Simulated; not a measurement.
Convex hull of Be–As

The calculation used DFT PBE, scalar-relativistic, plane waves, PAW. All cells share a 420 eV cutoff and Γ-centred k meshes spaced at most about 0.3 Å⁻¹ (about 0.25 or finer for metals, 2π included). No spin polarisation.

Energies over the elements count from the elements' standard structures at the same level, with no fitted energy shifts.

Temperature and zero-point effects are left out. Weakly bound directions are ill-defined at this level, which has no dispersion term (BeAs Pmmn, BeAs3 P6_3/mmc). Kohn–Sham gaps at this level usually fall short of measured ones. In Be3As P6/mmm, Be2As R-3m, Be2As3 R-3m an odd number of electrons in the primitive cell allows no gap without spin; a larger cell or a magnetic state could open one. The reference form of As is held partly by dispersion forces, which this level lacks.

Database cells and invented structures were relaxed alike (other known phases may be missing); the table has the lowest at each composition (cells that fell apart into unbonded atoms are left out). The lowest database cell of As (-0.001) lies slightly below the reference, and the hull starts from that value.

```tsv
phase	lowest structure	reached from	V (Å³/atom)	ΔE_f (eV/atom)	above hull (eV/atom)	gap on mesh (eV)
Be3As	P6/mmm (No. 191)	RuBr3 type (P6_3/mcm), changed on relaxing	12.2	0.353	0.395	0.00
Be2As	R-3m (No. 166)	close-packed anion layers stacked A, repeated with a shift to B	13.2	0.320	0.375	0.00
Be3As2	C2 (No. 5)	a relaxed cell, shaken at random and relaxed again	14.4	-0.066	0.000	0.37
BeAs	Pmmn (No. 59)	a relaxed cell, shaken at random and relaxed again	19.4	0.023	0.079	0.00
Be2As3	R-3m (No. 166)	tetradymite type (R-3m)	16.0	0.216	0.260	0.00
BeAs2	Pn-3m (No. 224)	cuprite type (Pn-3m)	19.9	0.546	0.583	0.00
BeAs3	P6_3/mmc (No. 194)	Ni3Sn (D0_19) type (P6_3/mmc)	26.2	0.203	0.231	0.00
```

On the hull of the phases computed: Be3As2. Invented structures that reach it: Be3As2.

BeAs in this cell would release 79 meV/atom by parting into 16.7 % As + 83.3 % Be3As2 (shares of atoms). BeAs3 in this cell would release 231 meV/atom by parting into 58.3 % As + 41.7 % Be3As2 (shares of atoms). Be2As3 in this cell would release 260 meV/atom by parting into 33.3 % As + 66.7 % Be3As2 (shares of atoms).

The invented Be3As2 lies 66 meV/atom under the other phases. Space group C2 (No. 5), monoclinic, a = 6.186 Å, b = 3.947 Å, c = 6.027 Å, β = 102.0°. Be on a site of symmetry 1 has 3 As at 2.24–2.30 Å, 4 Be at 2.42–2.65 Å and 1 As at 2.45 Å; around Be on a site of symmetry 2 lie 4 As at 2.30–2.34 Å and 2 Be at 2.42 Å; around As lie 6 Be at 2.24–2.45 Å.

```cif
data_structure
_symmetry_space_group_name_H-M 'C2'
_symmetry_Int_Tables_number 5
_cell_length_a 6.1858
_cell_length_b 3.9473
_cell_length_c 6.0270
_cell_angle_alpha 90.000
_cell_angle_beta 101.969
_cell_angle_gamma 90.000
_cell_volume 143.96
loop_
_atom_site_label
_atom_site_type_symbol
_atom_site_symmetry_multiplicity
_atom_site_Wyckoff_symbol
_atom_site_fract_x
_atom_site_fract_y
_atom_site_fract_z
_atom_site_occupancy
Be1 Be 4 c 0.64334 0.95631 0.37636 1
Be2 Be 2 a 0.50000 0.73543 0.00000 1
As1 As 4 c 0.26906 0.92590 0.23568 1
```

Some types were kept out of the candidates beforehand, so the set may lack a known form.
